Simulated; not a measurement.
**Cs, simple cubic: geometry optimisation**

Level of theory: DFT, LDA (PW92), plane waves (420 eV) with PAW, scalar-relativistic. (PAW data from PBE, frozen cores regenerated.)

k-point mesh 7×7×7, Fermi-Dirac smearing 0.1 eV, no spin polarisation. Cell and atoms relax.

Starting structure:

```cif
data_structure
_symmetry_space_group_name_H-M 'P 1'
_symmetry_Int_Tables_number 1
_cell_length_a 4.9226
_cell_length_b 4.9226
_cell_length_c 4.9226
_cell_angle_alpha 90.000
_cell_angle_beta 90.000
_cell_angle_gamma 90.000
_cell_volume 119.28
loop_
_atom_site_label
_atom_site_type_symbol
_atom_site_fract_x
_atom_site_fract_y
_atom_site_fract_z
_atom_site_occupancy
Cs1 Cs 0.00000 0.00000 0.00000 1
```

Problem. What cell does the relaxation end in?

Solution. Pm-3m with a = 4.737 Å; 106.27 Å³ per atom against 119.28 at the start (-10.9 %).

Problem. How much energy does the relaxation gain?

Solution. 8.1 meV per atom.

Path of the relaxation (the plane waves are chosen anew near the end, which can shift the energy a little):

```
step  E − E(final) (meV/atom)  V (Å³/atom)  P (GPa)  max force (eV/Å)
   0                     8.14      119.284    -0.18             0.000
   1                     7.13      118.383    -0.17             0.000
   2                     0.12      104.501     0.03             0.000
   3                    -0.02      106.273     0.00             0.000
   4                     0.00      106.273     0.00             0.000
```

Time and hardware: the run behind this needed 3.3 s on 2 threads of Arm Neoverse V1. The host was shared, and the program was a development build.
